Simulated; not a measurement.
# Relaxing V3Ge

Computed with DFT PBE, scalar-relativistic, plane waves, PAW. Cutoff 420 eV, Γ-centred k mesh, Gaussian smearing, no spin polarisation in the final step.

The start puts V3Ge on the ReO3 structure type (Pm-3m, No. 221), with Ge in place of Re, V in place of O, at a guessed volume.

```
V Ge
1.0
     3.94175    0.00000    0.00000
     0.00000    3.94175    0.00000
     0.00000    0.00000    3.94175
V Ge
3 1
Direct
  0.50000 0.00000 0.00000
  0.00000 0.50000 0.00000
  0.00000 0.00000 0.50000
  0.00000 0.00000 0.00000
```

Cell and atoms relax at zero pressure; the relaxation can't lower the symmetry of the start. After a coarse first stage the cell is made exact in the group found at 0.06 Å.

Energies over the elements count from the elements' standard structures at the same level, with no empirical corrections.

Problem. Describe the relaxed structure.

Solution. It keeps Pm-3m (No. 221). The result has the ReO3 structure. Conventional cell: a = 4.596 Å. Around V lie 2 Ge at 2.30 Å; Ge is coordinated by 6 V at 2.30 Å.

```xyz
4
Lattice="4.5955 0.0000 0.0000 0.0000 4.5955 0.0000 0.0000 0.0000 4.5955" Properties=species:S:1:pos:R:3 pbc="T T T"
V     2.2978    0.0000    0.0000
V     0.0000    2.2978    0.0000
V     0.0000    0.0000    2.2978
Ge    0.0000    0.0000    0.0000
```

Problem. What are its volume, energy, density and gap?

Solution. The volume per atom is 24.26 Å³, the density is 3.86 g/cm³ and the energy over the elements is 1.90 eV/atom. The gap on the 10×10×10 mesh is 0 eV (a metal).

The final run used a 10×10×10 mesh on its 4-atom cell and 0.10 eV smearing. The k mesh leaves about 4 meV/atom of noise in metals. Symmetry constrained the relaxation, so the result can be a saddle point.

Cost: 3 runs of about 0.46 core-minutes in all, on Intel Xeon 6975P-C (Granite Rapids) (shared hosts).